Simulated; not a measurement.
These are results of DFT PBE, scalar-relativistic, plane waves, PAW, not measurements. All cells share a 420 eV cutoff and Γ-centred k meshes spaced at most about 0.3 Å⁻¹ (about 0.25 or finer for metals, 2π included). Collinear spin in cells that started with moments and kept them past the coarse steps, no spin elsewhere.

Temperature and zero-point effects are left out. All come from trial cells, and lower structures may exist.

Problem. Order these relaxed structures of Sc3As by energy, lowest first, with the energy over the lowest of them.
A.

```
Sc As
1.0
     3.73413    0.00000    0.00000
     0.00000    3.73413    0.00000
     0.00000    0.00000    6.03436
Sc As
3 1
Direct
  0.50000 0.50000 0.76677
  0.00000 0.00000 0.50000
  0.50000 0.50000 0.23323
  0.00000 0.00000 0.00000
```

B.

```
Sc As
1.0
     0.00000    3.43277    3.43277
     3.43277    0.00000    3.43277
     3.43277    3.43277    0.00000
Sc As
3 1
Direct
  0.50000 0.50000 0.50000
  0.25000 0.25000 0.25000
  0.75000 0.75000 0.75000
  0.00000 0.00000 0.00000
```

C.

```
Sc As
1.0
    -1.79192    2.33029    5.13120
     1.79192   -2.33029    5.13120
     1.79192    2.33029   -5.13120
Sc As
3 1
Direct
  0.29124 0.79124 0.50000
  0.70876 0.20876 0.50000
  0.00000 0.00000 0.00000
  0.50000 0.50000 0.00000
```

D.

```
Sc As
1.0
     4.33772    0.00000    0.00000
     0.00000    4.33772    0.00000
     0.00000    0.00000    4.33772
Sc As
3 1
Direct
  0.00000 0.50000 0.50000
  0.50000 0.50000 0.00000
  0.50000 0.00000 0.50000
  0.00000 0.00000 0.00000
```

Solution. C (0 meV/atom), A (17 meV/atom), D (91 meV/atom), B (340 meV/atom). Forms: C Sc and As ordered on bcc sites, Immm, no spin; A P4/mmm, no spin; D Cu3Au (L1_2) type, Pm-3m, moments up to 0.4 μB; B BiF3 (D0_3) type, Fm-3m, moments up to 0.0 μB. Counting Sc atoms around As (those within 1.25 times the shortest such distance or 1.15 times the sum of covalent radii; a plus sign parts nearer from farther groups): C has As 8; A has As 10; D has As 12; B has As 8+6.

Another magnetic order may lie lower. With atoms moved at random, P4/mmm came back. Other cells relaxed within their symmetry can be saddle points. Some structure types and database cells were kept out of the candidates from the start, so a known form may be missing.

Run times: 4 of the runs behind this (PBE cell relaxation; inputs of 4 atoms) took 62 s to 3 min of wall time each, on one thread of Intel Xeon 6975P-C (Granite Rapids). Launch command: `dft run input.yaml --threads 1 --pin off --max-ram 2560MiB --backend cpu --events-out ev --progress --plain --runs-dir out`. The hosts were shared with other jobs. The program was a development build.
